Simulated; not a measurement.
## Notes on Ba₂CaTeO₆

```
CELL_PARAMETERS angstrom
0.12078 4.05736 4.13378
4.26217 -0.00774 4.26230
4.28708 4.21079 -0.03265
ATOMIC_POSITIONS crystal
Ba 0.25821 0.25526 0.25486
Ba 0.77067 0.73446 0.74926
Ca 0.00682 0.98891 0.99606
Te 0.48735 0.51182 0.49384
O 0.73601 0.27329 0.25089
O 0.26693 0.73540 0.26914
O 0.27131 0.73877 0.72754
O 0.71618 0.27966 0.74694
O 0.26204 0.27768 0.72678
O 0.73196 0.73907 0.25765
```

Single point with a composed functional ({exchange: r2scan, correlation: pbe}), no spin polarisation. Cutoff 500 eV, PAW datasets, 4×4×4 (shifted by 0, 0.5, 0 steps) k mesh, cold filling (width 0.0104 eV).

Q: What is the band gap?

A: The gap on the k mesh is 4.24 eV; the mesh may miss the band edges, so the true gap of this level can be smaller.

Q: What is the character of the valence top and the conduction bottom?

A: Within 0.7 eV of the edges, the states project mainly on O p (96 %) below the gap and on O p (48 %) and Te s (34 %) above it.

Q: Give the Bader charges.

A: Bader charges in e: Ba +1.61, Ca +1.59, Te +3.42, O -1.37. In the mean Te gives up most and O takes most.

Q: Where is the largest force?

A: The largest is on Te4: 3.98 eV/Å, components (-1.05, 3.72, 0.95). It makes 157° with the line to a nearest neighbour, O6 at 1.84 Å, pointing away from it.

Q: What does the stress say?

A: The pressure is -1.9 GPa (compression positive), so with the atoms held at these fractions the cell would first shrink; the forces are large, so a full relaxation may end otherwise. The principal stresses -6.1, -5.3, 5.7 GPa differ, so its shape would change too.

Q: What do density and ELF say about some of the short contacts?

A: Te–O at 1.84 Å: least valence density 1.12 e/Å³ and ELF 0.45 there. Ca–O at 2.19 Å: least valence density 0.37 e/Å³ and ELF 0.08 there, a closed-shell (ionic or weak) contact. Ba–O at 2.75 Å: least valence density 0.21 e/Å³ and ELF 0.10 there, a closed-shell (ionic or weak) contact. Both are smooth PAW fields, read partly inside the augmentation spheres.

Origin: a strained cell with displaced atoms, so it need not be a known compound. Caveats: an odd or shifted mesh can miss the band edges, so this level's true gap may be smaller; no spin-orbit coupling, which can shift this gap by tenths of an eV; atoms or cell far from equilibrium.

Time and hardware: the run behind this (10 atoms in its input) took 2.8 min on one thread (processor not recorded). The program was a development build.
